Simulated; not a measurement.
**Ionic part of the dielectric constant of BI3, mode by mode**

Level of theory: DFT PBE, scalar-relativistic, plane waves, PAW. Settings: 420 eV plane-wave cutoff, Γ-centred 6×6×4 mesh, fixed occupations. No spin polarisation. Phonons by linear response, acoustic sum rule imposed.

Space group P6_3/m (No. 176), hexagonal, a = 7.515 Å, c = 8.516 Å. Around B lie 3 I at 2.13 Å; I has 1 B at 2.13 Å.

The cell was found from a structure generator's guess, not taken from experiment. Spin–orbit coupling is left out, which matters for heavy elements. Modes under 40 cm⁻¹ are poorly fixed. No dispersion correction is applied, so modes and constants that involve weak contacts between layers, chains or molecules come out too soft.

The primitive cell has V = 416.49 Å³ and ε∞,yy = 3.110. Each polar mode adds Δε = (4.92064×10⁷/V)·S/ν² along y, with S its oscillator strength in e²/amu, ν in cm⁻¹ and V in Å³.

Question: From these modes, find each Δε and ε0,yy.
```csv
ν (cm⁻¹),S_yy (e²/amu)
99.79,0.00082
675.75,0.8939
```

Answer:
```csv
ν (cm⁻¹),Δε
99.79,0.01
675.75,0.23
```

The sum is 0.24, so ε0,yy = 3.35; the run's tensor has 3.35.

Question: Where do the longitudinal modes lie for a wave vector along y?

Answer: At 99.93, 700.43 cm⁻¹. The Lyddane–Sachs–Teller product Π(ν_LO/ν_TO)² = 1.08 agrees with ε0/ε∞ = 1.08.

Time and hardware: the PBE phonon run behind this took 22 min of wall time on 3 threads of Arm Neoverse V2, with a peak memory of 6.2 GiB. Command: `dft run input.yaml --threads 3 --pin off --max-ram 7680MiB --backend cpu --events-out ev --progress --plain --runs-dir out`. The host was shared, and the program was a development build.
